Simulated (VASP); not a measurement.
# NbN in VASP: relaxation of the atoms with PBE

Aim: the relaxation of the atoms of NbN with PBE.

All numbers are computed with VASP 6.6.1; they aren't measurements. Logs are shortened: lines on timing, memory, paths and dates and some standing lists are left out, and cuts for length are marked.

## Step 1: The slab as given

The cell holds a slab with vacuum, 8 atoms: a = 3.104 Å, b = 3.104 Å, c = 20.585 Å, α = 90.00°, β = 90.00°, γ = 90.00°.

The cell was built by a generator and needn't be a form met in nature.

## Step 2: Relaxation of the atoms, PBE

Contents of INCAR:

```
PREC = Accurate
ENCUT = 520
EDIFF = 1E-6
ISMEAR = 1
SIGMA = 0.1
LREAL = F
LASPH = T
NELM = 120
ALGO = Fast
ISIF = 2
LWAVE = F
LCHARG = F
LDIPOL = T
IDIPOL = 3
DIPOL = 0.5 0.5 0.500
GGA = PE
IBRION = 2
NSW = 90
EDIFFG = -0.01
KPAR = 2
```

Contents of KPOINTS:

```
regular mesh
0
Gamma
  12 12 1
```

Contents of POSCAR:

```
NbN
1.0
    3.1041988000      0.0000000000      0.0000000000
    0.0000000000      3.1041988000      0.0000000000
    0.0000000000      0.0000000000     20.5850000000
Nb N
4 4
Direct
    0.0000000000      0.0000000000      0.3400534400
    0.5000000000      0.5000000000      0.4466844800
    1.0000000000      1.0000000000      0.5533155200
    0.5000000000      0.5000000000      0.6599465600
    0.5000000000      0.5000000000      0.3400534400
    0.0000000000      1.0000000000      0.4466844800
    0.5000000000      0.5000000000      0.5533155200
    0.0000000000      1.0000000000      0.6599465600
```

Potentials or basis: VASP PAW PBE potentials, release 64 (Nb_sv, N).

On the command line:

```bash
> cat potpaw_PBE.64/Nb_sv/POTCAR potpaw_PBE.64/N/POTCAR > POTCAR
> mpirun -np 2 vasp_std > vasp.out
```

OUTCAR:

```text
PREC = Accurate
   ENCUT = 520
   EDIFF = 1E-6
   ISMEAR = 1
   LREAL = F
   LASPH = T
   NELM = 120
   ISIF = 2
   GGA = PE
   IBRION = 2
   NSW = 90
   EDIFFG = -0.01

 ion  position               nearest neighbor table
   1  0.000  0.000  0.340-   6 2.19   5 2.20   5 2.20   5 2.20   5 2.20
   2  0.500  0.500  0.447-   7 2.19   5 2.19   6 2.20   6 2.20   6 2.20   6 2.20
   3  0.000  0.000  0.553-   6 2.19   8 2.19   7 2.20   7 2.20   7 2.20   7 2.20
   4  0.500  0.500  0.660-   7 2.19   8 2.20   8 2.20   8 2.20   8 2.20
   5  0.500  0.500  0.340-   2 2.19   1 2.20   1 2.20   1 2.20   1 2.20
   6  0.000  0.000  0.447-   3 2.19   1 2.19   2 2.20   2 2.20   2 2.20   2 2.20
   7  0.500  0.500  0.553-   2 2.19   4 2.19   3 2.20   3 2.20   3 2.20   3 2.20
   8  0.000  0.000  0.660-   3 2.19   4 2.20   4 2.20   4 2.20   4 2.20

  LATTYP: Found a simple tetragonal cell.
 ALAT       =     3.1041988000
 C/A-ratio  =     6.6313407505

  Lattice vectors:

 A1 = (   3.1041988000,   0.0000000000,   0.0000000000)
 A2 = (   0.0000000000,   3.1041988000,   0.0000000000)
 A3 = (   0.0000000000,   0.0000000000,  20.5850000000)

Analysis of symmetry for initial positions (statically):
=====================================================================
 Subroutine PRICEL returns:
 Original cell was already a primitive cell.

 Routine SETGRP: Setting up the symmetry group for a
 simple tetragonal supercell.

 Subroutine GETGRP returns: Found 16 space group operations
 (whereof  8 operations were pure point group operations)
 out of a pool of 16 trial point group operations.

The static configuration has the point symmetry C_4v.
 The point group associated with its full space group is D_4h.

Analysis of symmetry for dynamics (positions and initial velocities):
=====================================================================
 Subroutine PRICEL returns:
 Original cell was already a primitive cell.

 Routine SETGRP: Setting up the symmetry group for a
 simple tetragonal supercell.

 Subroutine GETGRP returns: Found 16 space group operations
 (whereof  8 operations were pure point group operations)
 out of a pool of 16 trial point group operations.

The dynamic configuration has the point symmetry C_4v.
 The point group associated with its full space group is D_4h.

 Subroutine INISYM returns: Found 16 space group operations
 (whereof  8 operations are pure point group operations),
 and found     1 'primitive' translations

----------------------------------------------------------------------------------------

                                     Primitive cell

  volume of cell :     198.3581

  direct lattice vectors                    reciprocal lattice vectors
     3.104198800  0.000000000  0.000000000     0.322144316  0.000000000  0.000000000
     0.000000000  3.104198800  0.000000000     0.000000000  0.322144316  0.000000000
     0.000000000  0.000000000 20.585000000     0.000000000  0.000000000  0.048579062

  length of vectors
     3.104198800  3.104198800 20.585000000     0.322144316  0.322144316  0.048579062

  position of ions in fractional coordinates (direct lattice)
     0.000000000  0.000000000  0.340053440
     0.500000000  0.500000000  0.446684480
     0.000000000  0.000000000  0.553315520
     0.500000000  0.500000000  0.659946560
     0.500000000  0.500000000  0.340053440
     0.000000000  0.000000000  0.446684480
     0.500000000  0.500000000  0.553315520
     0.000000000  0.000000000  0.659946560

  ion indices of the primitive-cell ions
   primitive index   ion index
                 1           1
                 2           2
                 3           3
                 4           4
                 5           5
                 6           6
                 7           7
                 8           8

----------------------------------------------------------------------------------------

 KPOINTS: regular mesh

[... 62 lines left out ...]
   LNONCOLLINEAR =      F non collinear calculations
   LSORBIT =      F    spin-orbit coupling
   LASPH  =      T    aspherical Exc in radial PAW
   ENCUT  =  520.0 eV  38.22 Ry    6.18 a.u.   5.77  5.77 38.27*2*pi/ulx,y,z
   NELM   =    120;   NELMIN=  2; NELMDL= -5     # of ELM steps
   EDIFF  = 0.1E-05   stopping-criterion for ELM
   LREAL  =      F    real-space projection
   EDIFFG = -.1E-01   stopping-criterion for IOM
   NSW    =     90    number of steps for IOM
   IBRION =      2    ionic relax: 0-MD 1-quasi-New 2-CG
   NFREE  =      1    steps in history (QN), initial steepest desc. (CG)
   ISIF   =      2    stress and relaxation
   ISYM   =      2    0-nonsym 1-usesym 2-fastsym
   POTIM  = 0.5000    time-step for ionic-motion
   TEBEG  =    0.0;   TEEND  =   0.0 temperature during run
   PSTRESS=    0.0 pullay stress
   NELECT =      72.0000    total number of electrons
   NUPDOWN=      -1.0000    fix difference up-down
   EMIN   =  10.00;   EMAX   =-10.00  energy-range for DOS
   EFERMI =   0.00;   METHOD = LEGACY
   ISMEAR =     1;   SIGMA  =   0.10  broadening in eV -4-tet -1-fermi 0-gaus
   EFERMI_NEDOS =   21; number of points for ismear=-14 and -15
   IALGO  =     68    algorithm
   IMIX   =      4    mixing-type and parameters
     AMIX     =   0.40;   BMIX     =  1.00
     AMIX_MAG =   1.60;   BMIX_MAG =  1.00
  volume/ion in A,a.u.               =      24.79       167.32
  Fermi-wavevector in a.u.,A,eV,Ry     =   1.167801  2.206825 18.555085  1.363760
  Thomas-Fermi vector in A             =   2.304297
   LORBIT       =      0    0 simple, 1 ext, 2 COOP (PROOUT), +10 PAW based schemes
   GGA     = PE    functional components
   LHFCALC =     F    Hartree Fock is set to
   AEXX    =    0.0000 exact exchange contribution
   IVDW    =     0    specifies the selected vdW correction
   LEPSILON=     F    determine dielectric tensor
   LRPA    =     F    only Hartree local field effects (RPA)
 conjugate gradient relaxation of ions
 non-spin polarized calculation
 RMM-DIIS sequential band-by-band and
 Methfessel and Paxton  Order N= 1 SIGMA  =   0.10
  energy-cutoff  :      520.00
  volume of cell :      198.36
 maximum number of plane-waves:      5368
 NGX is ok and might be reduce to    24
   NGX = 11   NGY = 11   NGZ = 77

--------------------------------------- Ionic step        1  -------------------------------------------

 number of electron      71.9999994 magnetization

 Free energy of the ion-electron system (eV)
  ---------------------------------------------------
  ext. energy  EPLUGINS =         0.00000000
  ---------------------------------------------------
  free energy    TOTEN  =       -80.35957950 eV

  energy without entropy =      -80.35526118  energy(sigma->0) =      -80.35814006

------------------------ aborting loop because EDIFF is reached ----------------------------------------

  FORCE on cell =-STRESS in cart. coord.  units (eV):
  Direction    XX          YY          ZZ          XY          YZ          ZX
  --------------------------------------------------------------------------------------
  -------------------------------------------------------------------------------------
  Total       -3.9341706     -3.9341706     -0.4830091      0.0000000      0.0000000      0.0000000
  in kB      -31.7770700    -31.7770700     -3.9013596      0.0000000      0.0000000      0.0000000
  external PRESSURE =     -22.4851666 kB  Pullay stress =       0.0000000 kB
[... 107 lines left out ...]
  FREE ENERGIE OF THE ION-ELECTRON SYSTEM (eV)
  ---------------------------------------------------
  free  energy   TOTEN  =       -80.9110263479 eV

  energy  without entropy=      -80.9132348367  energy(sigma->0) =      -80.91176251

[... ionic steps 4 to 15 ...]

--------------------------------------- Ionic step       16  -------------------------------------------

 number of electron      71.9999997 magnetization

------------------------ aborting loop because EDIFF is reached ----------------------------------------
[... 37 lines left out ...]
--------------------------------------- Ionic step       17  -------------------------------------------

 number of electron      71.9999997 magnetization

 dipolmoment           0.000000      0.000000      0.000000 electrons x Angstroem

------------------------ aborting loop because EDIFF is reached ----------------------------------------

  FORCE on cell =-STRESS in cart. coord.  units (eV):
  Direction    XX          YY          ZZ          XY          YZ          ZX
  --------------------------------------------------------------------------------------
  -------------------------------------------------------------------------------------
  Total       -5.9847472     -5.9847472     -0.0418787      0.0000000      0.0000000      0.0000000
  in kB      -48.3399803    -48.3399803     -0.3382627      0.0000000      0.0000000      0.0000000
  external PRESSURE =     -32.3394078 kB  Pullay stress =       0.0000000 kB
[... 29 lines left out ...]
--------------------------------------- Ionic step       18  -------------------------------------------

 number of electron      71.9999997 magnetization

 dipolmoment           0.000000      0.000000     -0.000000 electrons x Angstroem

 Free energy of the ion-electron system (eV)
  ---------------------------------------------------
  ext. energy  EPLUGINS =         0.00000000
  ---------------------------------------------------
  free energy    TOTEN  =       -81.17282481 eV

  energy without entropy =      -81.17543197  energy(sigma->0) =      -81.17369386

 E-fermi :   4.0194     XC(G=0):  -6.6318

 val. band max:        3.9847606425   @ k =   0.0000   0.0000   0.0000
 cond. band min:       4.0225977329   @ k =   0.0000   0.0000   0.0000
 fundamental gap:      0.0378370904
 Fermi energy:         4.0193712915

 k-point     1 :       0.0000    0.0000    0.0000
  band No.  band energies     occupation
      1     -52.1141      2.00000
      2     -52.0939      2.00000
      3     -51.9486      2.00000
      4     -51.9257      2.00000
      5     -28.5197      2.00000
      6     -28.4154      2.00000
[... 1093 lines left out ...]
     42       6.5293      0.00000
     43       6.7409      0.00000

 [... further k-points ...]

------------------------ aborting loop because EDIFF is reached ----------------------------------------

 vacuum level on the upper side and lower side of the slab       (xc-potential included)        -0.239        -0.239

  FORCE on cell =-STRESS in cart. coord.  units (eV):
  Direction    XX          YY          ZZ          XY          YZ          ZX
  --------------------------------------------------------------------------------------
  -------------------------------------------------------------------------------------
  Total       -5.9884209     -5.9884209     -0.0396473      0.0000000      0.0000000     -0.0000000
  in kB      -48.3696531    -48.3696531     -0.3202388      0.0000000      0.0000000     -0.0000000
  external PRESSURE =     -32.3531817 kB  Pullay stress =       0.0000000 kB
[... 23 lines left out ...]
  FREE ENERGIE OF THE ION-ELECTRON SYSTEM (eV)
  ---------------------------------------------------
  free  energy   TOTEN  =       -81.1728248067 eV

  energy  without entropy=      -81.1754319710  energy(sigma->0) =      -81.17369386

 reached required accuracy - stopping structural energy minimisation

 vacuum level on the upper side and lower side of the slab         7.000         7.000
```

Wall time 25 min (2 MPI ranks of Intel Xeon 6975P-C (Granite Rapids), shared host); peak memory 0.43 GiB.

What came out:

| Property | Result |
| --- | --- |
| Free energy | -81.1728 eV |
| Energy gained by relaxing | 101.7 meV/atom |
| Ionic steps | 18 |
| Largest force after relaxing | 0.007 eV/Å |
| Band gap on the k mesh | none (metal or under the smearing width) |

Forces in eV/Å, atoms in the order of the input:
```
Nb   0.000  0.000 -0.007
Nb   0.000  0.000  0.003
Nb   0.000  0.000 -0.003
Nb   0.000  0.000  0.007
N    0.000  0.000 -0.002
N    0.000  0.000  0.002
N    0.000  0.000 -0.002
N    0.000  0.000  0.002
```

The path:
| step | energy change (eV) | largest force (eV/Å) | pressure (GPa) |
| --- | --- | --- | --- |
| 1 | 0.0000 | 2.1756 | -2.25 |
| 2 | -0.5426 | 1.0434 | -0.93 |
| 3 | -0.5514 | 1.1292 | -0.64 |
| 4 | -0.7185 | 0.7611 | -1.47 |
| 5 | -0.7665 | 0.6466 | -2.05 |
| 6 | -0.7936 | 0.3919 | -2.94 |
| 7 | -0.7958 | 0.3783 | -2.75 |
| 8 | -0.8082 | 0.1320 | -2.79 |
| 9 | -0.8092 | 0.1562 | -2.79 |
| 10 | -0.8117 | 0.0706 | -2.93 |
| 11 | -0.8124 | 0.1158 | -3.03 |
| 12 | -0.8129 | 0.0559 | -3.29 |
| 13 | -0.8131 | 0.0356 | -3.21 |
| 14 | -0.8132 | 0.0122 | -3.23 |
| 15 | -0.8132 | 0.0105 | -3.23 |
| 16 | -0.8132 | 0.0114 | -3.23 |
| 17 | -0.8132 | 0.0107 | -3.23 |
| 18 | -0.8132 | 0.0066 | -3.24 |

Final structure:
```yaml
crystal:
  lattice:
    - [3.10420, 0.00000, 0.00000]
    - [0.00000, 3.10420, 0.00000]
    - [0.00000, 0.00000, 20.58500]
  atoms:
    - { symbol: Nb, position: [0.00000, 0.00000, 0.34521] }
    - { symbol: Nb, position: [0.50000, 0.50000, 0.44019] }
    - { symbol: Nb, position: [0.00000, 0.00000, 0.55981] }
    - { symbol: Nb, position: [0.50000, 0.50000, 0.65479] }
    - { symbol: N, position: [0.50000, 0.50000, 0.32903] }
    - { symbol: N, position: [0.00000, 0.00000, 0.44843] }
    - { symbol: N, position: [0.50000, 0.50000, 0.55157] }
    - { symbol: N, position: [0.00000, 0.00000, 0.67097] }
```

Levels at points of the mesh, in eV from the Fermi level:
| k point | band 33 | band 34 | band 35 | band 36 | band 37 | band 38 | band 39 | band 40 |
| --- | --- | --- | --- | --- | --- | --- | --- | --- |
| (0.00, 0.00, 0.00) | -2.75 | -2.75 | -2.38 | -1.83 | -1.25 | -1.25 | -0.03 | -0.03 |
| (0.50, 0.00, 0.00) | 0.36 | 0.36 | 0.80 | 0.80 | 1.45 | 1.45 | 1.45 | 1.45 |
| (0.50, 0.50, 0.00) | -3.41 | -3.41 | -2.11 | -2.11 | 1.80 | 1.80 | 2.39 | 2.39 |
